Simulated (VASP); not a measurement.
# SiC: G0W0 on PBE, by k mesh and long-wave term of the screening

SiC, F-43m (no. 216), 2 atoms in the cell. PBE, GW; PAW potentials Si_GW, C_GW (PBE set).

| k mesh | Long-wave term of the screening | Quasiparticle gap on the mesh (eV) | Gap of the starting point on the mesh (eV) | Quasiparticle gap at the zone centre (eV) | Starting gap at the zone centre (eV) | Correction of the gap between the band edges on the mesh (eV) | Time (s) |
|---|---|---|---|---|---|---|---|
| 3 × 3 × 3 | perturbation theory (k.p) | 3.21 | 2.50 | 7.21 | 6.20 | 0.71 | 5.9 |
| 3 × 3 × 3 | finite differences along k (LPEAD) | 3.54 | 2.50 | 7.54 | 6.20 | 1.05 | 6.2 |
| 4 × 4 × 4 | perturbation theory (k.p) | 2.02 | 1.31 | 7.29 | 6.22 | 0.71 | 8.1 |
| 4 × 4 × 4 | finite differences along k (LPEAD) | 2.17 | 1.31 | 7.44 | 6.22 | 0.87 | 8.4 |
| 6 × 6 × 6 | perturbation theory (k.p) | 2.10 | 1.35 | 7.32 | 6.23 | 0.75 | 24 |
| 6 × 6 × 6 | finite differences along k (LPEAD) | 2.13 | 1.35 | 7.36 | 6.23 | 0.78 | 25 |

Limits: rows 1, 2: the gaps are those between levels on the mesh, so a band edge that lies off it isn't seen; an odd mesh misses the points of the zone boundary, where band edges often lie; rows 3, 4, 5, 6: the gaps are those between levels on the mesh, so a band edge that lies off it isn't seen.

## Input of the first row

INCAR.step1:
```
SYSTEM = SiC
ALGO = Normal ; EDIFF = 1E-8
ENCUT = 500 ; GGA = PE
ISMEAR = 0 ; KPAR = 4
LASPH = .TRUE. ; LCHARG = .FALSE.
LREAL = .FALSE. ; LWAVE = .TRUE.
NELM = 150 ; PREC = Accurate
SIGMA = 0.05
```

INCAR.step2, as INCAR.step1 but for:
```
- ALGO = Normal
- NELM = 150
+ ALGO = Exact
+ ISTART = 1
+ LOPTICS = .TRUE.
+ NBANDS = 56
+ NELM = 1
```

INCAR.step3:
```
SYSTEM = SiC
ALGO = EVGW0 ; ENCUT = 500
ENCUTGW = 130 ; GGA = PE
ISMEAR = 0 ; ISTART = 1
KPAR = 4 ; LASPH = .TRUE.
LCHARG = .FALSE. ; LREAL = .FALSE.
LWAVE = .FALSE. ; NBANDS = 56
NBANDSGW = 8 ; NELMGW = 1
NOMEGA = 50 ; OMEGAMAX = 20
PREC = Accurate ; PRECFOCK = Fast
SIGMA = 0.05
```

KPOINTS:
```
k-points
0
Gamma
  3 3 3
```

POSCAR:
```
SiC
1.0
    0.0000000000      2.1790000000      2.1790000000
    2.1790000000      0.0000000000      2.1790000000
    2.1790000000      2.1790000000      0.0000000000
Si C
1 1
Direct
    0.0000000000      0.0000000000      0.0000000000
    0.7500000000      0.7500000000      0.7500000000
```

Commands (each step's output is kept before the next begins):
```
cat potpaw_PBE.64/Si_GW/POTCAR potpaw_PBE.64/C_GW/POTCAR > POTCAR
cp INCAR.step1 INCAR
mpirun -np 4 vasp_std > vasp.out
cp INCAR.step2 INCAR
mpirun -np 4 vasp_std > vasp.out
cp INCAR.step3 INCAR
mpirun -np 4 vasp_std > vasp.out
```

Changes of the last row against the first:
```
(step 2)
+ LPEAD = True
(KPOINTS)
-  3 3 3
+  6 6 6
```

VASP 6.6.1 took 5.9 s on 4 cores (Intel Xeon Platinum 8488C (Sapphire Rapids)), a shared host.
